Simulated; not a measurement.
Space group F-43m (No. 216). a = 5.505 Å, b = 5.505 Å, c = 5.505 Å, α = 90.00°, β = 90.00°, γ = 90.00°
```
atom  site  symmetry       x       y       z
  Ga    4a      -43m  0.0000  0.0000  0.0000
   P    4d      -43m  0.2500  0.2500  0.7500
```

Equation of state of this GaP structure (not necessarily the ground state), with shape and atoms relaxed at each volume where symmetry leaves them free. The calculation used an electronic-structure code, DFT PBE, scalar-relativistic, plane waves, PAW.

Settings: cutoff 420 eV, Γ-centred mesh 8×8×8 on the computed 2-atom cell, Gaussian smearing of 0.02 eV; no spin polarisation.

```csv
V (Å³/atom),E − E(largest V) (meV/atom),P (GPa),gap on mesh (eV)
18.354,50.05,13.12,1.43
18.980,7.07,9.00,1.51
19.606,-21.08,5.51,1.59
20.231,-36.65,2.54,1.64
20.857,-41.55,0.03,1.58
21.483,-37.40,-2.10,1.34
22.108,-25.60,-3.89,1.11
22.943,0.00,-5.86,0.83
```

Problem. Fit a third-order Birch–Murnaghan equation, E = E0 + (9V0B0/16)·[(x − 1)³B0' + (x − 1)²(6 − 4x)] with x = (V0/V)^(2/3), to E(V).

Solution. V0 = 20.87 Å³/atom, B0 = 77 GPa, B0' = 4.5.

The cell was reached from a generator's guess, though it ends in a space group that the part of the Crystallography Open Database at hand lists for this formula.

Of two of the runs behind this (PBE cell relaxation; inputs of 2 atoms), the shorter took 5.4 s of wall time and the longer 7 s, on one thread of Arm Neoverse V1. Launch command: `dft run input.yaml --threads 1 --pin off --max-ram 2560MiB --backend cpu --events-out ev --progress --plain --runs-dir out`. The hosts were shared with other jobs. The program was a development build.
